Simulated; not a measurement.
Level of theory: DFT PBE, scalar-relativistic, plane waves, PAW. Settings: cutoff 420 eV, Γ-centred meshes spaced at most about 0.3 Å⁻¹, and about 0.25 Å⁻¹ or finer for metals (2π included), Gaussian smearing. Spin is collinear in cells that carry moments; the others ran without spin or lost their moments.

All energies are static (0 K, no zero-point motion).

Two relaxed structures of TiSb2N3:

A. (parallel moments up to 0.5 μB)

```yaml
crystal:
  lattice:
    - [3.10777, 0.00000, 0.00000]
    - [0.00000, 3.10777, 0.00000]
    - [0.00000, 0.00000, 9.32267]
  atoms:
    - { symbol: Ti, position: [0.50000, 0.50000, 0.00000] }
    - { symbol: Sb, position: [0.50000, 0.00000, 0.65064] }
    - { symbol: Sb, position: [0.00000, 0.50000, 0.34936] }
    - { symbol: N, position: [0.50000, 0.00000, 0.41437] }
    - { symbol: N, position: [0.00000, 0.50000, 0.58563] }
    - { symbol: N, position: [0.00000, 0.00000, 0.00000] }
```

B. (no moments)

```yaml
crystal:
  lattice:
    - [2.08659, -7.67209, 0.00000]
    - [2.08659, 7.67209, 0.00000]
    - [0.00000, 0.00000, 2.98781]
  atoms:
    - { symbol: Ti, position: [0.00000, 0.00000, 0.50000] }
    - { symbol: Sb, position: [0.63906, 0.36094, 0.00000] }
    - { symbol: Sb, position: [0.36094, 0.63906, 0.00000] }
    - { symbol: N, position: [0.90474, 0.09526, 0.00000] }
    - { symbol: N, position: [0.50000, 0.50000, 0.00000] }
    - { symbol: N, position: [0.09526, 0.90474, 0.00000] }
```

Task: Which form is favoured at zero pressure, and by what margin per atom?

Result: B is lower, by 76 meV/atom. A has space group P-4m2 (No. 115), 15.0 Å³/atom and no gap on its mesh; B has space group Cmmm (No. 65), 15.9 Å³/atom and no gap. Counting N atoms around Sb and Ti (those within 1.25 times the shortest such distance or 1.15 times the sum of covalent radii; a plus sign parts nearer from farther groups), A has Ti 4, Sb 5 and B has Ti 4+4, Sb 3. B holds Sb–Sb chains (shortest 2.99 Å); in A the shortest Sb–Sb distance is 3.11 Å, near bonding range too. Their magnetic states differ too. Even the lower one lies +0.22 eV/atom against the reference forms of the elements (uncorrected), so neither is stable at this level. In A, Ti is surrounded by 4 N at 2.20 Å; around Sb lie 5 N at 2.20–2.28 Å; N on a site of symmetry 2mm is surrounded by 5 Sb at 2.20–2.28 Å; 1 more site not described. In B, Ti is surrounded by 4 N at 2.09 Å and 4 N at 2.57 Å; Sb has 3 N at 2.13–2.19 Å and 2 Sb at 2.99 Å; around N on a site of symmetry m2m lie 2 Ti at 2.09 Å and 2 Sb at 2.19 Å; 1 more site not described. Both come from invented guesses. The lowest form computed isn't among them: it has space group R-3m (No. 166), 14.4 Å³/atom and lies 7 meV/atom below the best shown.

No dispersion correction is applied, so the spacing and binding between layers, chains or molecules are poorly described (Cmmm), and this can change margins and order among such cells. Spin–orbit coupling, which can matter for Sb, is left out. A magnetic state wasn't ruled out in cells without spin, among them Cmmm. Another magnetic order may lie lower. Cells relaxed within their symmetry can be saddle points. Some candidate types were left out of the draw beforehand, so a known form may be missing.
